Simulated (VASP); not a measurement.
# Pt: Hubbard U by linear response

Pt, Fm-3m (no. 225), 27 atoms in the cell. PBE, linear-response Hubbard U; PAW potentials Pt (PBE set).

Shifted element: Pt; Shifted shell (l): 2; Cell repeated: 3 × 3 × 3; Shifts (eV): -0.2, -0.1, 0.1, 0.2.

## Input

INCAR.step1:
```
ALGO = Normal ; AMIX = 0.2
AMIX_MAG = 0.8 ; BMIX = 1E-4
BMIX_MAG = 1E-4 ; EDIFF = 1E-7
ENCUT = 450 ; GGA = PE
ISMEAR = 1 ; ISPIN = 2
LASPH = True ; LCHARG = True
LMAXMIX = 4 ; LORBIT = 11
LREAL = False ; LWAVE = True
MAGMOM = 0 0 0 0 0 0 0 0 0 0 0 0 0 0 0 0 0 0 0 0 0 0 0 0 0 0 0 ; NELM = 200
PREC = Accurate ; SIGMA = 0.1
```

INCAR.step2, as INCAR.step1 but for:
```
- LCHARG = True
- LWAVE = True
+ ICHARG = 11
+ ISTART = 1
+ LCHARG = False
+ LDAU = True
+ LDAUJ = -0.2 0
+ LDAUL = 2 -1
+ LDAUPRINT = 1
+ LDAUTYPE = 3
+ LDAUU = -0.2 0
+ LWAVE = False
```

INCAR.step3, as INCAR.step2 but for:
```
- ICHARG = 11
+ ICHARG = 1
```

INCAR.step4, as INCAR.step3 but for:
```
- ICHARG = 1
- LDAUJ = -0.2 0
- LDAUU = -0.2 0
+ ICHARG = 11
+ LDAUJ = -0.1 0
+ LDAUU = -0.1 0
```

INCAR.step5, as INCAR.step4 but for:
```
- ICHARG = 11
+ ICHARG = 1
```

INCAR.step6, as INCAR.step5 but for:
```
- ICHARG = 1
- LDAUJ = -0.1 0
- LDAUU = -0.1 0
+ ICHARG = 11
+ LDAUJ = 0.1 0
+ LDAUU = 0.1 0
```

INCAR.step7, as INCAR.step6 but for:
```
- ICHARG = 11
+ ICHARG = 1
```

INCAR.step8, as INCAR.step7 but for:
```
- ICHARG = 1
- LDAUJ = 0.1 0
- LDAUU = 0.1 0
+ ICHARG = 11
+ LDAUJ = 0.2 0
+ LDAUU = 0.2 0
```

INCAR.step9, as INCAR.step8 but for:
```
- ICHARG = 11
+ ICHARG = 1
```

KPOINTS:
```
k-points
0
Gamma
  4 4 4
```

POSCAR:
```
Pt
1.0
    0.0000000000      5.8827000000      5.8827000000
    5.8827000000      0.0000000000      5.8827000000
    5.8827000000      5.8827000000      0.0000000000
Pt Pt
1 26
Direct
    0.0000000000      0.0000000000      0.0000000000
    0.0000000000      0.0000000000      0.3333333333
    0.0000000000      0.0000000000      0.6666666667
    0.0000000000      0.3333333333      0.0000000000
    0.0000000000      0.3333333333      0.3333333333
    0.0000000000      0.3333333333      0.6666666667
    0.0000000000      0.6666666667      0.0000000000
    0.0000000000      0.6666666667      0.3333333333
    0.0000000000      0.6666666667      0.6666666667
    0.3333333333      0.0000000000      0.0000000000
    0.3333333333      0.0000000000      0.3333333333
    0.3333333333      0.0000000000      0.6666666667
    0.3333333333      0.3333333333      0.0000000000
    0.3333333333      0.3333333333      0.3333333333
    0.3333333333      0.3333333333      0.6666666667
    0.3333333333      0.6666666667      0.0000000000
    0.3333333333      0.6666666667      0.3333333333
    0.3333333333      0.6666666667      0.6666666667
    0.6666666667      0.0000000000      0.0000000000
    0.6666666667      0.0000000000      0.3333333333
    0.6666666667      0.0000000000      0.6666666667
    0.6666666667      0.3333333333      0.0000000000
    0.6666666667      0.3333333333      0.3333333333
    0.6666666667      0.3333333333      0.6666666667
    0.6666666667      0.6666666667      0.0000000000
    0.6666666667      0.6666666667      0.3333333333
    0.6666666667      0.6666666667      0.6666666667
```

Commands (each step's output is kept before the next begins):
```
cat potpaw_PBE.64/Pt/POTCAR potpaw_PBE.64/Pt/POTCAR > POTCAR
cp INCAR.step1 INCAR
mpirun -np 4 vasp_std > vasp.out
cp CHGCAR CHGCAR.0
cp WAVECAR WAVECAR.0
cp INCAR.step2 INCAR
mpirun -np 4 vasp_std > vasp.out
cp CHGCAR.0 CHGCAR
cp WAVECAR.0 WAVECAR
cp INCAR.step3 INCAR
mpirun -np 4 vasp_std > vasp.out
cp CHGCAR.0 CHGCAR
cp WAVECAR.0 WAVECAR
cp INCAR.step4 INCAR
mpirun -np 4 vasp_std > vasp.out
cp CHGCAR.0 CHGCAR
cp WAVECAR.0 WAVECAR
cp INCAR.step5 INCAR
mpirun -np 4 vasp_std > vasp.out
cp CHGCAR.0 CHGCAR
cp WAVECAR.0 WAVECAR
cp INCAR.step6 INCAR
mpirun -np 4 vasp_std > vasp.out
cp CHGCAR.0 CHGCAR
cp WAVECAR.0 WAVECAR
cp INCAR.step7 INCAR
mpirun -np 4 vasp_std > vasp.out
cp CHGCAR.0 CHGCAR
cp WAVECAR.0 WAVECAR
cp INCAR.step8 INCAR
mpirun -np 4 vasp_std > vasp.out
cp CHGCAR.0 CHGCAR
cp WAVECAR.0 WAVECAR
cp INCAR.step9 INCAR
mpirun -np 4 vasp_std > vasp.out
```

## Result

- U (eV): 2.5
- Bare response (electrons/eV): 0.915
- Relaxed response (electrons/eV): 0.275

Electrons in the shifted shell, density kept fixed:

| Shift (eV) | Electrons |
|---|---|
| -0.20 | 7.861 |
| -0.10 | 7.960 |
| 0.00 | 8.054 |
| 0.10 | 8.143 |
| 0.20 | 8.227 |

Electrons in the shifted shell, density relaxed:

| Shift (eV) | Electrons |
|---|---|
| -0.20 | 7.999 |
| -0.10 | 8.026 |
| 0.00 | 8.054 |
| 0.10 | 8.081 |
| 0.20 | 8.109 |

Limits: The slopes are limited by the printed digits (0.001 electrons) and by how far each density was converged; images of the shifted atom lie 8.3 Å apart, and larger cells weren't run.

VASP 6.6.1 took 3264 s on 4 cores (AMD EPYC 7R13 (Zen 3)), a shared host.
